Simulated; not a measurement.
**Ga2Se3 under strain — electric field gradients**

The cell is a COD entry, relaxed with PBE at fixed cell and then changed (z compressed by 3 %, ions relaxed).

```
CELL_PARAMETERS angstrom
3.33000 -5.82500 0.00000
3.33000 5.82500 0.00000
-2.07131 0.00000 6.13982
ATOMIC_POSITIONS crystal
Ga 0.21729 0.72558 0.99796
Ga 0.72558 0.21729 0.49796
Ga 0.58626 0.41578 0.00120
Ga 0.41578 0.58626 0.50120
Se 0.62459 0.09513 0.10150
Se 0.09513 0.62459 0.60150
Se 0.24552 0.40417 0.10747
Se 0.40417 0.24552 0.60747
Se 0.95024 0.79503 0.14427
Se 0.79503 0.95024 0.64427
```

Atom numbers follow the list; atoms alike are taken as one site, whose name carries the number of the first.

Computed with an electronic-structure code: DFT, PBE, plane waves and PAW, scalar-relativistic, 420 eV cutoff, Γ-centred 8×8×7 k-points, Fermi–Dirac smearing 0.02 eV.

C_Q = eQV_zz/h, which is 24.18 MHz for Q = 1 b and V_zz = 10²¹ V/m²; η = (V_xx − V_yy)/V_zz.

⁷¹Ga: I = 3/2, Q = 107.0 mb. Nuclear quadrupole moments: year-2017 set (Pyykkö).

| site | atoms (order as listed) | first shell | V_zz (10²¹ V/m²) | η | C_Q (MHz) |
| --- | --- | --- | --- | --- | --- |
| Ga1 | 1, 2 | 4 Se at 2.36–2.47 Å | -4.45 | 0.41 | -11.5 |
| Ga3 | 3, 4 | 4 Se at 2.35–2.46 Å | -5.09 | 0.17 | -13.2 |
| Se5 | 5, 6 | 3 Ga at 2.44–2.47 Å | -15.72 | 0.21 | – |
| Se7 | 7, 8 | 3 Ga at 2.44–2.46 Å | -14.15 | 0.25 | – |
| Se9 | 9, 10 | 2 Ga at 2.35–2.36 Å, angle 102° | -34.3 | 0.38 | – |

At Se5 and Se7 V_zz stands upright on the plane through its three neighbours (within 4°) in each case. At Ga3 V_zz points along its shortest bond, to Se (within 6°). At Se9 V_zz stands upright on the plane of its two bonds (within 2°).

Se has no stable isotope with a ground-state quadrupole moment in the table, so no C_Q is given.

The relaxation (4 steps) took 2 min of wall time (7.6 min of CPU time) and 2.5 GiB at its peak, on 4 threads of AMD EPYC 9R14 (Zen 4) (x86_64; 16 cores open to the job, memory cap 8.0 GiB, no GPU), a shared host with a load of 0.1 a core.
